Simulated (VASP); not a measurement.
C9N, 20 atoms in the cell. The cell holds a slab with vacuum, 20 atoms: a = 7.398 Å, b = 7.398 Å, c = 13.000 Å, α = 90.00°, β = 90.00°, γ = 120.00°. The cell was built by a generator and needn't be a form met in nature.

| Property | Result |
| --- | --- |
| Program | VASP 6.6.1 |
| Task | single point |
| Functional | PBE |
| Potentials or basis | VASP PAW PBE potentials, release 64 (C, N) |
| Cutoff | 520 eV |
| k mesh | 2 × 2 × 1 |
| Occupations | gaussian, width 0.02 eV |
| Spin | no spin polarisation |
| Dipole correction | no |
| Further INCAR settings | LREAL = Auto; ALGO = Fast; EDIFF = 1e-06; NBANDS = 57 |

Potentials or basis: VASP PAW PBE potentials, release 64 (C, N).

Run with:

```console
$ cat potpaw_PBE.64/C/POTCAR potpaw_PBE.64/N/POTCAR > POTCAR
$ mpirun -np 1 vasp_std > vasp.out
```

Hardware: 1 thread of Intel(R) Xeon(R) Platinum 8488C (Sapphire Rapids), with other jobs on the host.

Estimate the wall time of this run.

Run time: 8.1 min on 1 thread of Intel(R) Xeon(R) Platinum 8488C (Sapphire Rapids) (shared host), peak memory 0.66 GiB. Counts: scf iterations 22, k points 4.
